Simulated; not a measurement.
Theory: DFT PBE, scalar-relativistic, plane waves, PAW. Settings: cutoff 420 eV, Γ-centred meshes spaced at most about 0.3 Å⁻¹, and about 0.25 Å⁻¹ or finer for metals (2π included), Gaussian smearing. No spin polarisation.

All energies are static (0 K, no zero-point motion).

Question: Which of these relaxed structures of CdHg2O3 is the lowest in energy?
A. Space group C2 (No. 5), monoclinic, a = 6.176 Å, b = 3.587 Å, c = 9.336 Å, β = 102.0°. Cd is surrounded by 6 O at 2.32–2.45 Å; Hg has 2 O at 2.02–2.03 Å; around O on a site of symmetry 1 lie 1 Hg at 2.02 Å and 3 Cd at 2.32–2.45 Å; O on a site of symmetry 2 is surrounded by 2 Hg at 2.03 Å.
B. Space group Immm (No. 71), orthorhombic, a = 3.473 Å, b = 4.782 Å, c = 10.465 Å. Cd has 6 O at 2.39–2.40 Å; around Hg lie 6 O at 2.39–2.53 Å; O on a site of symmetry mm2 is surrounded by 4 Hg at 2.39–2.53 Å and 2 Cd at 2.40 Å; O on a site of symmetry mmm is surrounded by 2 Cd at 2.39 Å and 4 Hg at 2.46 Å.

Answer: A. The other, B, lies 131 meV/atom higher. Counting O atoms around Cd and Hg (those within 1.25 times the shortest such distance or 1.15 times the sum of covalent radii; the shortest distance is added where it is long for a bond): A has Cd 6, Hg 2; B has Cd 6, Hg 6 from 2.4 Å. Both come from invented guesses.

These runs have no spin–orbit coupling, which can matter for Hg. Cells relaxed within their symmetry can be saddle points. Some structure types and database cells were kept out of the candidates from the start, so a known form may be missing.
